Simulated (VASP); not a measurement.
A run of VASP 6.6.1 is set up as follows.

INCAR

```
SYSTEM = B
PREC = Accurate
ENCUT = 520
EDIFF = 1E-6
ISMEAR = 0
SIGMA = 0.1
LREAL = .False.
LASPH = .True.
NELM = 100
ALGO = Fast
ISIF = 2
LWAVE = .False.
LCHARG = .True.
GGA = PE
LELF = .True.
LVHAR = .True.
NBANDS = 22
```

The input KPOINTS:

```
Automatic mesh
0
Gamma
  6 6 6
  0 0 0
```

The input POSCAR:

```
B
1.0
   -2.3434805000      2.3434805000      2.3434805000
    2.3434805000     -2.3434805000      2.3434805000
    2.3434805000      2.3434805000     -2.3434805000
B
8
Direct
    0.2060000000      0.2060000000      0.2060000000
    0.5000000000      0.0000000000      0.2940000000
    0.2940000000      0.5000000000      0.0000000000
    0.0000000000      0.2940000000      0.5000000000
    0.7940000000      0.7940000000      0.7940000000
    0.5000000000      0.0000000000      0.7060000000
    0.7060000000      0.5000000000      0.0000000000
    0.0000000000      0.7060000000      0.5000000000
```

Potentials or basis: VASP PAW PBE potentials, release 64 (B).

The run is started by

```bash
$ cat potpaw_PBE.64/B/POTCAR > POTCAR
$ mpirun -np 1 vasp_std > vasp.out
```

Problem. What does it give for the pressure?

Solution. 54.3 GPa.

Problem. Estimate the band gap on the k mesh.

Solution. None (metal or under the smearing width).

Forces in eV/Å, atoms in the order of the input:
```
B    0.592  0.592  0.592
B   -0.592 -0.592  0.592
B    0.592 -0.592 -0.592
B   -0.592  0.592 -0.592
B   -0.592 -0.592 -0.592
B    0.592  0.592 -0.592
B   -0.592  0.592  0.592
B    0.592 -0.592  0.592
```

Caveat: the pressure on the cell as given is tens of GPa; forces of over 1 eV/Å show positions far from the minimum, so gaps and moduli don't describe the material at rest.

Time and hardware: the PBE single point behind this (8 atoms in its input) needed 12 s on one MPI rank of Intel Xeon 6975P-C (Granite Rapids). The host was shared with other jobs.
